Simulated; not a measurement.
Method: DFT PBE, scalar-relativistic, plane waves, PAW, and for the lanthanide a 4f-in-core norm-conserving potential. Settings: cutoff 660 eV, Γ-centred meshes spaced at most about 0.3 Å⁻¹, and about 0.25 Å⁻¹ or finer for metals (2π included), Gaussian smearing. No spin polarisation.

Temperature and zero-point effects are left out.

Question: Order these relaxed structures of SrPr2C2 by energy, lowest first, with the energy over the lowest of them.
1.

```
Sr Pr C
1.0
    -1.76431    2.98399    5.96178
     1.76431   -2.98399    5.96178
     1.76431    2.98399   -5.96178
Sr Pr C
1 2 2
Direct
  0.00000 0.00000 0.00000
  0.65833 0.15833 0.50000
  0.34167 0.84167 0.50000
  0.61492 0.50000 0.11492
  0.38508 0.50000 0.88508
```

2.

```
Sr Pr C
1.0
     4.67256    0.00000    0.00000
     0.00000    1.95950    8.83192
     0.00000   -1.95950    8.83192
Sr Pr C
1 2 2
Direct
  0.00000 0.73694 0.73694
  0.50000 0.39448 0.39448
  0.00000 0.02671 0.02671
  0.85950 0.88477 0.88477
  0.14050 0.88477 0.88477
```

Answer: 1 (0 meV/atom), 2 (123 meV/atom). Forms: cell 1 Immm; cell 2 Amm2. Counting C atoms around Pr and Sr (those within 1.25 times the shortest such distance or 1.15 times the sum of covalent radii, 1.27 where that leaves under three; a slash parts the counts of unlike sites): cell 1 has Sr 4, Pr 4; cell 2 has Sr 2, Pr 2/4. Cell 1 and cell 2 both hold C–C pairs. Both come from invented guesses. Even the lowest of the cells shown lies +0.10 eV/atom against the elements.

Cells relaxed within their symmetry can be saddle points. Some types were kept out of the candidates beforehand, so the set may lack a known form.

The lanthanide is trivalent by construction, without f bands, f moments or other valences. The reference runs of the other elements, and any phases without the lanthanide, used 420 eV, which shifts energies against them by under 10 meV/atom. The lanthanide's reference is the lowest of its hcp, dhcp and fcc cells.
